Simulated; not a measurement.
input.yaml

```yaml
crystal:
  lattice:
    - [2.3176627286, 0.0, 0.0]
    - [0.0, 2.3176627286, 0.0]
    - [0.0, 0.0, 2.3176627286]
  atoms:
    - { symbol: Cr, position: [0.0, 0.0, 0.0] }
hamiltonian:
  xc: r2scan
  pseudopotentials:
    kind: paw
    paw:
      Cr: "pseudopotentials/Cr.paw"
basis:
  ecutwfc: 500
  fft_grid_basis: typed
kpoints:
  mp_grid: { grid: [15, 15, 15], shift: [0, 0, 0] }
magnetization:
  spin_polarized: false
scf:
  occupations: { method: fermi_dirac, width: 0.1 }
  lower_state_search: "off"
output:
  stress: true
```

Output

```
Engine: dft, x86_64-unknown-linux-gnu
Pseudopotentials: kind: paw
Pseudopotential: Cr, paw, valence charge 14, recommended cutoff 500 eV (meta_gga) 
Functional definition: r2SCAN
  parameter k0 = 0.174
  parameter k1 = 0.065
  parameter a1 = 4.9479
  exchange = r2scan_x(k0 = k0, k1 = k1, a1 = a1)
  correlation = r2scan_c
Crystal: 1 atoms, lattice volume = 12.449 Å³
Basis set: ecut = 500 eV, 305 PW (Γ), exchange–correlation on 72×72×72 points (64 copies of the dense FFT grid, shifted against one another)
Bands: 11, of which v1, the nominal top of the filled ones, is band 7 counted from 1 (6 counted from 0)
Symmetry: 48 space group operations
Space group: Pm-3m (ITA 221), of the structure as read, at distance tolerance 2.3e-5 Å
k-points: 120 of 3375
Non-local potential: Cr, projectors of the file, l = 0: 3, l = 1: 2, l = 2: 3, l = 3: 1
PAW form: soft (Blöchl's): semilocal exchange-correlation on the pseudo side does not see the compensation charge
PAW frozen core: Cr, regenerated for the run's functional (the file was generated under x = pbe(κ = 0.804, μ = 0.2195149727645171), c = pbe(β = 0.06672455060314922))
PAW one-centre angular grid: Cr, 590 points (default); XC on 160 Gauss nodes
Initial density: superposition of atomic densities (neutral atoms: chi_scale 0, normalization atom), corrected by the library's trained network
Initial wavefunctions: pseudopotential atomic-orbital guess
Functional: x = r2scan, c = r2scan; τ floored in thin density (d = 2e-4 eV/Å³)
SCF iter   1: F=-3381.356951 eV  HF=-3381.367197 eV  |F-HF|=1.02e-2  |Δ(HF+E_count)|=         —  Δρ=2.02e-2  dr2=2.69e-2  dr2_τ=1.55e-2  ethr=1.77e-3  ⟨swp⟩=4.0  Hψ=6418  notcnv=0
SCF iter   2: F=-3381.375696 eV  HF=-3381.371918 eV  |F-HF|=3.78e-3  |Δ(HF+E_count)|=   4.72e-3  Δρ=9.47e-3  dr2=2.43e-3  dr2_τ=7.28e-4  ethr=1.92e-4  ⟨swp⟩=2.7  Hψ=3348  notcnv=0
SCF iter   3: F=-3381.376096 eV  HF=-3381.375199 eV  |F-HF|=8.97e-4  |Δ(HF+E_count)|=   3.28e-3  Δρ=4.86e-3  dr2=7.02e-4  dr2_τ=1.44e-4  ethr=1.73e-5  ⟨swp⟩=2.0  Hψ=1472  notcnv=0
SCF iter   4: F=-3381.376283 eV  HF=-3381.376287 eV  |F-HF|=3.94e-6  |Δ(HF+E_count)|=   1.09e-3  Δρ=2.98e-4  dr2=8.12e-6  dr2_τ=8.97e-7  ethr=5.01e-6  ⟨swp⟩=3.0  Hψ=2187  notcnv=0
iter 5 did not close the SCF: its close was put off for the readings that it lacked (scf_convergence_deferred on its scf_iter line)
SCF iter   5: F=-3381.376287 eV  HF=-3381.376287 eV  |F-HF|=8.65e-8  |Δ(HF+E_count)|=   2.22e-7  Δρ=3.72e-5  dr2=7.39e-8  dr2_τ=2.13e-8  ethr=5.80e-8  ⟨swp⟩=2.2  Hψ=1776  notcnv=0
SCF iter   6: F=-3381.376287 eV  HF=-3381.376287 eV  |F-HF|=7.65e-10  |Δ(HF+E_count)|=   1.13e-7  Δρ=5.12e-6  dr2=2.49e-9  dr2_τ=9.25e-11  ethr=5.28e-10  ⟨swp⟩=2.0  Hψ=4452  notcnv=0
SCF 1 converged in 6 iterations: F = -3381.376287 eV  dr2 = 2.49e-9
SCF converged after 6 iterations
Free energy (F): -3381.376287 eV
Harris-Foulkes:  -3381.376287 eV  (|F-HF|=7.65e-10)
Internal energy: -3381.334578 eV  (E = F + TS)
E sigma→0 (E₀):  -3381.355433 eV
Entropy (-TS):   -0.041709 eV (-41.709 meV/atom)
Fermi energy:    17.827040 eV
--- Per-component energies (eV) ---
  E_band       = -181.089954
  E_kinetic    = 345.550068
  E_local      = -1307.655506  (includes V_loc(G=0)·N_el)
  E_nonlocal   = 82.007770
  E_hartree    = 568.793360
  E_xc         = -137.322672
  E_vxc        = -200.009312  (∫ρ·V_xc dr)
  E_paw        = -1204.877984  (= ΣΔE_a)
  E_vpaw       = -251.310340  (= ΣTr[D̂ρ^β])
  E_aug_tail   = 0.000212  (compensation charges beyond the density's cutoff)
  E_vtau       = 12.738117  (kinetic-family band-sum trace: ∫τ·v_τ [+ j·A + Jᵃ·Aᵃ] dr)
  E_ewald      = -1727.557499
  E_core_change = -0.272327  (= ΣΔE_core)
  E_smearing   = -0.041709  (= −TS)
  E_closure    = 0.000000  (closes the sum)
  Σ components = -3381.376287   (vs F -3381.376287, Δ=0.00e0)
--- Stress (GPa, compression-positive) ---
        1.173878       0.000000       0.000000
        0.000000       1.173878       0.000000
        0.000000       0.000000       1.173878
  P = ⅓ Tr σ = 1.1739 GPa (11.739 kbar)
```

Launched by

```sh
dft run input.yaml --threads 1 --pin off --max-ram 3584MiB --backend cpu --events-out ev --progress --plain --runs-dir out
```

On 1 thread of Intel(R) Xeon(R) Platinum 8259CL CPU @ 2.50GHz (Skylake/Cascade Lake) (shared host) this took about 4.8 s of wall time and 4.8 s of CPU time.
